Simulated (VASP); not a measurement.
# HfO2 (Fm-3m) in VASP: relaxation of cell and atoms with PBE

Aim: the relaxation of cell and atoms of HfO2 with PBE.

Everything below comes from runs of VASP 6.6.1. Logs are shortened: lines on timing, memory, paths and dates and some standing lists are left out, and cuts for length are marked.

### 1 Starting point

It takes space group Fm-3m (No. 225, cubic). Conventional cell: a = 5.080 Å, b = 5.080 Å, c = 5.080 Å, α = 90.00°, β = 90.00°, γ = 90.00°. Around Hf (site symmetry m-3m) lie 8 O at 2.20 Å. O (site symmetry -43m) is surrounded by 4 Hf at 2.20 Å.

The cell was built by a generator and needn't be a form met in nature.

### 2 Relaxation of cell and atoms, PBE

File INCAR:

```
SYSTEM = HfO2
PREC     = Accurate       ! precision mode
ENCUT    = 600            ! plane-wave cutoff, eV
EDIFF    = 1E-6           ! SCF threshold, eV
ISMEAR   = 0              ! smearing method
SIGMA    = 0.05           ! smearing width, eV
LREAL    = .FALSE.        ! projectors in reciprocal space
LASPH    = .TRUE.         ! aspherical terms in the spheres
NELM     = 100            ! most SCF steps
ALGO     = Normal         ! electronic algorithm
ISIF     = 3              ! what is computed and relaxed
LWAVE    = .FALSE.        ! write WAVECAR
LCHARG   = .FALSE.        ! write CHGCAR
GGA      = PE             ! functional
IBRION   = 2              ! ionic algorithm
NSW      = 60             ! ionic steps
EDIFFG   = -0.01          ! ionic threshold
```

File KPOINTS:

```
Automatic mesh
0
G
  4 4 4
  0 0 0
```

File POSCAR:

```
HfO2
1.0
    5.0800000000      0.0000000000      0.0000000000
    0.0000000000      5.0800000000      0.0000000000
    0.0000000000      0.0000000000      5.0800000000
Hf O
4 8
Direct
    0.0000000000      0.0000000000      0.0000000000
    0.0000000000      0.5000000000      0.5000000000
    0.5000000000      0.0000000000      0.5000000000
    0.5000000000      0.5000000000      0.0000000000
    0.2500000000      0.2500000000      0.2500000000
    0.2500000000      0.2500000000      0.7500000000
    0.2500000000      0.7500000000      0.2500000000
    0.2500000000      0.7500000000      0.7500000000
    0.7500000000      0.2500000000      0.2500000000
    0.7500000000      0.2500000000      0.7500000000
    0.7500000000      0.7500000000      0.2500000000
    0.7500000000      0.7500000000      0.7500000000
```

Potentials or basis: VASP PAW PBE potentials, release 64 (Hf_pv, O).

The run is started by

```sh
$ cat potpaw_PBE.64/Hf_pv/POTCAR potpaw_PBE.64/O/POTCAR > POTCAR
$ mpirun -np 1 vasp_std > vasp.out
```

OUTCAR:

```text
SYSTEM = HfO2
   PREC = Accurate
   ENCUT = 600
   EDIFF = 1E-6
   ISMEAR = 0
   LREAL = .FALSE.
   LASPH = .TRUE.
   NELM = 100
   ISIF = 3
   GGA = PE
   IBRION = 2
   NSW = 60
   EDIFFG = -0.01

 ion  position               nearest neighbor table
   1  0.000  0.000  0.000-   5 2.20   6 2.20   7 2.20   8 2.20   9 2.20  10 2.20  11 2.20  12 2.20
                             4 3.59   2 3.59   3 3.59   2 3.59   3 3.59   2 3.59   4 3.59   2 3.59
   2  0.000  0.500  0.500-   5 2.20   6 2.20   7 2.20   8 2.20   9 2.20  10 2.20  11 2.20  12 2.20
                             4 3.59   1 3.59   3 3.59   1 3.59   4 3.59   1 3.59   3 3.59   1 3.59
   3  0.500  0.000  0.500-   5 2.20   6 2.20   7 2.20   8 2.20   9 2.20  10 2.20  11 2.20  12 2.20
                             4 3.59   1 3.59   2 3.59   1 3.59   4 3.59   2 3.59   4 3.59   4 3.59
   4  0.500  0.500  0.000-   5 2.20   6 2.20   7 2.20   8 2.20   9 2.20  10 2.20  11 2.20  12 2.20
                             3 3.59   1 3.59   2 3.59   2 3.59   3 3.59   1 3.59   3 3.59   3 3.59
   5  0.250  0.250  0.250-   1 2.20   2 2.20   3 2.20   4 2.20
   6  0.250  0.250  0.750-   1 2.20   2 2.20   3 2.20   4 2.20
   7  0.250  0.750  0.250-   1 2.20   2 2.20   3 2.20   4 2.20
   8  0.250  0.750  0.750-   1 2.20   2 2.20   3 2.20   4 2.20
   9  0.750  0.250  0.250-   1 2.20   2 2.20   3 2.20   4 2.20
  10  0.750  0.250  0.750-   1 2.20   2 2.20   3 2.20   4 2.20
  11  0.750  0.750  0.250-   1 2.20   2 2.20   3 2.20   4 2.20
  12  0.750  0.750  0.750-   1 2.20   2 2.20   3 2.20   4 2.20

  LATTYP: Found a simple cubic cell.
 ALAT       =     5.0800000000

  Lattice vectors:

 A1 = (   5.0800000000,   0.0000000000,   0.0000000000)
 A2 = (   0.0000000000,   5.0800000000,   0.0000000000)
 A3 = (   0.0000000000,   0.0000000000,   5.0800000000)

Analysis of symmetry for initial positions (statically):
=====================================================================
 Subroutine PRICEL returns following result:

  LATTYP: Found a face centered cubic cell.
 ALAT       =     5.0800000000

  Lattice vectors:

 A1 = (   2.5400000000,  -2.5400000000,   0.0000000000)
 A2 = (   2.5400000000,   0.0000000000,   2.5400000000)
 A3 = (   0.0000000000,  -2.5400000000,   2.5400000000)

   4 primitive cells build up your supercell.

 Routine SETGRP: Setting up the symmetry group for a
 simple cubic supercell.

 Subroutine GETGRP returns: Found 48 space group operations
 (whereof 48 operations were pure point group operations)
 out of a pool of 48 trial point group operations.

The static configuration has the point symmetry O_h .

Analysis of symmetry for dynamics (positions and initial velocities):
=====================================================================
 Subroutine PRICEL returns following result:

  LATTYP: Found a face centered cubic cell.
 ALAT       =     5.0800000000

  Lattice vectors:

 A1 = (   2.5400000000,  -2.5400000000,   0.0000000000)
 A2 = (   2.5400000000,   0.0000000000,   2.5400000000)
 A3 = (   0.0000000000,  -2.5400000000,   2.5400000000)

   4 primitive cells build up your supercell.

 Routine SETGRP: Setting up the symmetry group for a
 simple cubic supercell.

 Subroutine GETGRP returns: Found 48 space group operations
 (whereof 48 operations were pure point group operations)
 out of a pool of 48 trial point group operations.

The dynamic configuration has the point symmetry O_h .

 Subroutine INISYM returns: Found 48 space group operations
 (whereof 48 operations are pure point group operations),
 and found     4 'primitive' translations

----------------------------------------------------------------------------------------

                                     Primitive cell

  volume of cell :      32.7741

  direct lattice vectors                    reciprocal lattice vectors
     2.540000000 -2.540000000  0.000000000     0.196850394 -0.196850394 -0.196850394
     2.540000000  0.000000000  2.540000000     0.196850394  0.196850394  0.196850394
     0.000000000 -2.540000000  2.540000000    -0.196850394 -0.196850394  0.196850394

  length of vectors
     3.592102448  3.592102448  3.592102448     0.340954883  0.340954883  0.340954883

  position of ions in fractional coordinates (direct lattice)
     0.000000000  0.000000000  0.000000000
     0.750000000  0.750000000  0.750000000
     0.250000000  0.250000000  0.250000000

  ion indices of the primitive-cell ions
   primitive index   ion index
                 1           1
                 2           5
                 3           6

----------------------------------------------------------------------------------------

 KPOINTS: Automatic mesh

Automatic generation of k-mesh.
 Grid dimensions read from file:
 generate k-points for:    4    4    4

 Generating k-lattice:

  Cartesian coordinates                     Fractional coordinates (reciprocal lattice)
     0.049212598  0.000000000  0.000000000     0.250000000  0.000000000  0.000000000
     0.000000000  0.049212598  0.000000000     0.000000000  0.250000000  0.000000000
     0.000000000  0.000000000  0.049212598     0.000000000  0.000000000  0.250000000

  Length of vectors
     0.049212598  0.049212598  0.049212598

  Shift w.r.t. Gamma in fractional coordinates (k-lattice)
     0.000000000  0.000000000  0.000000000

 Subroutine IBZKPT returns following result:
 ===========================================

 Found     10 irreducible k-points:

 Following reciprocal coordinates:
            Coordinates               Weight
  0.000000  0.000000  0.000000      1.000000
  0.250000  0.000000  0.000000      6.000000
  0.500000  0.000000  0.000000      3.000000
  0.250000  0.250000  0.000000     12.000000
  0.500000  0.250000  0.000000     12.000000
  0.500000  0.500000  0.000000      3.000000
  0.250000  0.250000  0.250000      8.000000
  0.500000  0.250000  0.250000     12.000000
  0.500000  0.500000  0.250000      6.000000
  0.500000  0.500000  0.500000      1.000000
   k-points           NKPTS =     10   k-points in BZ     NKDIM =     10   number of bands    NBANDS=     52
   number of dos      NEDOS =    301   number of ions     NIONS =     12
   total plane-waves  NPLWV =  74088
   dimension x,y,z NGX =    42 NGY =   42 NGZ =   42
   dimension x,y,z NGXF=    84 NGYF=   84 NGZF=   84
   ions per type =               4   8
   NGX,Y,Z   is equivalent  to a cutoff of  13.74, 13.74, 13.74 a.u.
   NGXF,Y,Z  is equivalent  to a cutoff of  27.49, 27.49, 27.49 a.u.
 SYSTEM =  HfO2
   PREC   = accura    normal or accurate (medium, high low for compatibility)
   ISTART =      0    job   : 0-new  1-cont  2-samecut
   ICHARG =      2    charge: 1-file 2-atom 10-const
   ISPIN  =      1    spin polarized calculation?
   LNONCOLLINEAR =      F non collinear calculations
   LSORBIT =      F    spin-orbit coupling
   LASPH  =      T    aspherical Exc in radial PAW
   ENCUT  =  600.0 eV  44.10 Ry    6.64 a.u.  10.15 10.15 10.15*2*pi/ulx,y,z
   NELM   =    100;   NELMIN=  2; NELMDL= -5     # of ELM steps
   EDIFF  = 0.1E-05   stopping-criterion for ELM
   LREAL  =      F    real-space projection
   EDIFFG = -.1E-01   stopping-criterion for IOM
   NSW    =     60    number of steps for IOM
   IBRION =      2    ionic relax: 0-MD 1-quasi-New 2-CG
   NFREE  =      1    steps in history (QN), initial steepest desc. (CG)
   ISIF   =      3    stress and relaxation
   ISYM   =      2    0-nonsym 1-usesym 2-fastsym
   POTIM  = 0.5000    time-step for ionic-motion
   TEBEG  =    0.0;   TEEND  =   0.0 temperature during run
   PSTRESS=    0.0 pullay stress
   NELECT =      88.0000    total number of electrons
   NUPDOWN=      -1.0000    fix difference up-down
   EMIN   =  10.00;   EMAX   =-10.00  energy-range for DOS
   EFERMI =   0.00;   METHOD = LEGACY
   ISMEAR =     0;   SIGMA  =   0.05  broadening in eV -4-tet -1-fermi 0-gaus
   EFERMI_NEDOS =   21; number of points for ismear=-14 and -15
   IALGO  =     38    algorithm
   IMIX   =      4    mixing-type and parameters
     AMIX     =   0.40;   BMIX     =  1.00
     AMIX_MAG =   1.60;   BMIX_MAG =  1.00
  volume/ion in A,a.u.               =      10.92        73.72
  Fermi-wavevector in a.u.,A,eV,Ry     =   1.433415  2.708762 27.955607  2.054679
  Thomas-Fermi vector in A             =   2.552936
   LORBIT       =      0    0 simple, 1 ext, 2 COOP (PROOUT), +10 PAW based schemes
   GGA     = PE    functional components
   LHFCALC =     F    Hartree Fock is set to
   AEXX    =    0.0000 exact exchange contribution
   IVDW    =     0    specifies the selected vdW correction
   LEPSILON=     F    determine dielectric tensor
   LRPA    =     F    only Hartree local field effects (RPA)
 conjugate gradient relaxation of ions
 non-spin polarized calculation
 Gauss-broadening in eV      SIGMA  =   0.05
  energy-cutoff  :      600.00
  volume of cell :      131.10
 maximum number of plane-waves:      4416
 NGX is ok and might be reduce to    42
   NGX = 21   NGY = 21   NGZ = 21

--------------------------------------- Ionic step        1  -------------------------------------------

 number of electron      87.9999967 magnetization

 Free energy of the ion-electron system (eV)
  ---------------------------------------------------
  ext. energy  EPLUGINS =         0.00000000
  ---------------------------------------------------
  free energy    TOTEN  =      -121.01164731 eV

  energy without entropy =     -121.01164731  energy(sigma->0) =     -121.01164731

------------------------ aborting loop because EDIFF is reached ----------------------------------------

  FORCE on cell =-STRESS in cart. coord.  units (eV):
  Direction    XX          YY          ZZ          XY          YZ          ZX
  --------------------------------------------------------------------------------------
  -------------------------------------------------------------------------------------
  Total       -1.1160346     -1.1160346     -1.1160346      0.0000000     -0.0000000      0.0000000
  in kB      -13.6394574    -13.6394574    -13.6394574      0.0000000     -0.0000000      0.0000000
  external PRESSURE =     -13.6394574 kB  Pullay stress =       0.0000000 kB
[... 77 lines left out ...]
  energy  without entropy=     -121.0081523219  energy(sigma->0) =     -121.00815232

--------------------------------------- Ionic step        3  -------------------------------------------

 number of electron      87.9999973 magnetization

 Free energy of the ion-electron system (eV)
  ---------------------------------------------------
  ext. energy  EPLUGINS =         0.00000000
  ---------------------------------------------------
  free energy    TOTEN  =      -121.01473449 eV

  energy without entropy =     -121.01473449  energy(sigma->0) =     -121.01473449

 E-fermi :   4.5156     XC(G=0): -11.8355

 val. band max:        4.2725952639   @ k =   0.0000   0.0000   0.0000
 cond. band min:       8.0744805133   @ k =   0.0000   0.0000   0.0000
 fundamental gap:      3.8018852494
 Fermi energy:         4.5156063431

 k-point     1 :       0.0000    0.0000    0.0000
  band No.  band energies     occupation
      1     -25.8714      2.00000
      2     -25.8714      2.00000
      3     -25.8714      2.00000
      4     -25.5382      2.00000
      5     -25.5382      2.00000
      6     -25.5382      2.00000
[... 578 lines left out ...]
  FREE ENERGIE OF THE ION-ELECTRON SYSTEM (eV)
  ---------------------------------------------------
  free  energy   TOTEN  =      -121.0147344878 eV

  energy  without entropy=     -121.0147344878  energy(sigma->0) =     -121.01473449

 reached required accuracy - stopping structural energy minimisation
```

Wall time 1.9 min (1 thread of Intel Xeon 6975P-C (Granite Rapids), shared host); peak memory 0.3 GiB.

Results:

- Free energy: -121.0147 eV
- Relaxed volume: 10.87 Å³/atom
- Relaxed cell: a = 5.071 Å, b = 5.071 Å, c = 5.071 Å, α = 90.00°, β = 90.00°, γ = 90.00°
- Space group after relaxing (to 0.05 Å): Fm-3m (No. 225)
- Energy gained by relaxing: 0.3 meV/atom
- Ionic steps: 3
- Pressure after relaxing: 0.0 GPa
- Band gap on the k mesh: 3.80 eV

Step by step:
```
step  energy change (eV)  largest force (eV/Å)  pressure (GPa)  volume (Å³)
   1              0.0000                0.0000           -1.36       131.10
   2              0.0035                0.0000            1.98       129.34
   3             -0.0031                0.0000            0.04       130.39
```

Final structure:
```
CELL_PARAMETERS angstrom
5.07084 0.00000 0.00000
0.00000 5.07084 0.00000
0.00000 0.00000 5.07084
ATOMIC_POSITIONS crystal
Hf 0.00000 0.00000 0.00000
Hf 0.00000 0.50000 0.50000
Hf 0.50000 0.00000 0.50000
Hf 0.50000 0.50000 0.00000
O 0.25000 0.25000 0.25000
O 0.25000 0.25000 0.75000
O 0.25000 0.75000 0.25000
O 0.25000 0.75000 0.75000
O 0.75000 0.25000 0.25000
O 0.75000 0.25000 0.75000
O 0.75000 0.75000 0.25000
O 0.75000 0.75000 0.75000
```

Caveat: spin-orbit coupling is left out, which moves the levels of the heavy elements. A k mesh can miss the band edges.
